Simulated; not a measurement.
B₂As polymorphs, one row open

All numbers below come from DFT PBE, scalar-relativistic, plane waves, PAW. Settings: cutoff 420 eV, Γ-centred meshes spaced at most about 0.3 Å⁻¹, and about 0.25 Å⁻¹ or finer for metals (2π included), Gaussian smearing. No spin polarisation.

These are static total energies at zero pressure. Rows are sorted by volume; energies count from the lowest form computed. Coordination counts As atoms around B (those within 1.25 times the shortest such distance or 1.15 times the sum of covalent radii; a plus sign parts nearer from farther groups; the shortest distance is added where it is long for a bond; a slash parts the counts of unlike sites). The table shows 7 of 8 forms computed.

| row | form | source | atoms | coordination | V (Å³/atom) | gap on mesh (eV) | ΔE (meV/atom) |
| --- | --- | --- | --- | --- | --- | --- | --- |
| 1 | I4/mmm | invented | 6 | B 4 from 2.7 Å/4 from 3.4 Å | 11.2 | 0 | 337 |
| 2 | C2/c | invented | 6 | B 3 | 11.7 | 0 | ? |
| 3 | C2/m | invented | 3 | B 2 | 12.0 | 0 | 0 |
| 4 | P4/mbm | invented | 6 | B 2 | 12.2 | 0 | 540 |
| 5 | P4/nmm | invented | 6 | B 1/4+8 from 4.0 Å | 13.5 | 0 | 453 |
| 6 | R3m | invented | 3 | B 1/3 from 2.7 Å | 13.6 | 0 | 142 |
| 7 | P-62m | invented | 9 | B 1/2 | 14.5 | 0 | 58 |

The cell of row 2:

```
B As
1.0
     2.71178   -2.55916    0.00000
     2.71178    2.55916    0.00000
    -1.69340    0.00000    5.05224
B As
4 2
Direct
  0.17222 0.47460 0.42106
  0.52540 0.82778 0.07894
  0.82778 0.52540 0.57894
  0.47460 0.17222 0.92106
  0.00000 0.50000 0.00000
  0.50000 0.00000 0.50000
```

Question: How far above the lowest form does the open row lie?

Answer: 0.47 eV/atom, which puts it above row 5 and below row 4. Counting As atoms around B, row 2 has B 3 and the lowest form (row 3) has B 2. Row 2 holds B–B pairs (shortest 1.67 Å); the lowest form (row 3) holds B–B chains (shortest 1.65 Å).

An observed structure of this formula, if there is one, may be missing.

The k mesh leaves some 4 meV/atom of noise in the energy of each metallic cell. Weakly bound directions are ill-defined at this level, which has no dispersion term (R3m, I4/mmm, P4/nmm), and this can change margins and order among such cells. In C2/m, P-62m, R3m an odd number of electrons in the primitive cell allows no gap without spin; a larger cell or a magnetic state could open one. Cells relaxed within their symmetry can be saddle points. Some candidate types were left out of the draw beforehand, so a known form may be missing.
